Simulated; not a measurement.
Computed with DFT PBE, scalar-relativistic, plane waves, PAW. Cutoff 420 eV, Γ-centred meshes of about 0.25 Å⁻¹ or finer for metals and 0.3 Å⁻¹ for insulators (2π included), Gaussian smearing. Collinear spin where magnetic atoms keep a moment.

All energies are static (0 K, no zero-point motion).

Two relaxed structures of ScTi3N3:

A. (no moments)

```cif
data_structure
_symmetry_space_group_name_H-M 'P4/mmm'
_symmetry_Int_Tables_number 123
_cell_length_a 3.0534
_cell_length_b 3.0534
_cell_length_c 8.5554
_cell_angle_alpha 90.000
_cell_angle_beta 90.000
_cell_angle_gamma 90.000
_cell_volume 79.76
loop_
_atom_site_label
_atom_site_type_symbol
_atom_site_symmetry_multiplicity
_atom_site_Wyckoff_symbol
_atom_site_fract_x
_atom_site_fract_y
_atom_site_fract_z
_atom_site_occupancy
Sc1 Sc 1 a 0.00000 0.00000 0.00000 1
Ti1 Ti 2 h 0.50000 0.50000 0.75644 1
Ti2 Ti 1 b 0.00000 0.00000 0.50000 1
N1 N 2 g 0.00000 0.00000 0.73807 1
N2 N 1 c 0.50000 0.50000 0.00000 1
```

B. (no moments)

```cif
data_structure
_symmetry_space_group_name_H-M 'Pm-3m'
_symmetry_Int_Tables_number 221
_cell_length_a 4.3038
_cell_length_b 4.3038
_cell_length_c 4.3038
_cell_angle_alpha 90.000
_cell_angle_beta 90.000
_cell_angle_gamma 90.000
_cell_volume 79.72
loop_
_atom_site_label
_atom_site_type_symbol
_atom_site_symmetry_multiplicity
_atom_site_Wyckoff_symbol
_atom_site_fract_x
_atom_site_fract_y
_atom_site_fract_z
_atom_site_occupancy
Sc1 Sc 1 a 0.00000 0.00000 0.00000 1
Ti1 Ti 3 c 0.50000 0.00000 0.50000 1
N1 N 3 d 0.50000 0.00000 0.00000 1
```

**Question.** Which form is favoured at zero pressure, and by what margin per atom?

**Answer.** A is lower, by 31 meV/atom. A has space group P4/mmm (No. 123), 11.4 Å³/atom and no gap on its mesh; B has space group Pm-3m (No. 221), 11.4 Å³/atom and no gap. Counting N atoms around Sc and Ti (those within 1.25 times the shortest such distance or 1.15 times the sum of covalent radii, 1.27 where that leaves under three; a slash parts the counts of unlike sites), A has Sc 6, Ti 2/5 and B has Sc 6, Ti 4. In A, around Sc lie 6 N at 2.16–2.24 Å, 8 Ti at 3.00 Å and 4 Sc at 3.05 Å; Ti on a site of symmetry 4mm has 5 N at 2.08–2.16 Å and 4 Sc at 3.00 Å; N on a site of symmetry 4mm is surrounded by 1 Ti at 2.04 Å, 4 Ti at 2.16 Å and 1 Sc at 2.24 Å; 2 more sites not described. In B, Sc has 6 N at 2.15 Å and 12 Ti at 3.04 Å; Ti has 4 N at 2.15 Å, 4 Sc at 3.04 Å and 8 Ti at 3.04 Å; N has 2 Sc at 2.15 Å and 4 Ti at 2.15 Å. Both come from trial cells of a structure search.

Trial moments fell under 0.15 μB along the way in P4/mmm; another start might hold them. With atoms moved at random, A and B came back.

Wall-clock times, where recorded: PBE cell relaxation (3 runs, 7 atoms), 24 s to 2.3 min each on one thread; PBE phonon run, 8.3 min on 3 threads. They ran on Arm Neoverse V1. Launch command of the longest: `dft run input.yaml --threads 3 --pin off --max-ram 7680MiB --backend cpu --events-out ev --progress --plain --runs-dir out`. This isn't a like-for-like benchmark. The hosts were shared, so the times are rough. The program was a development build.
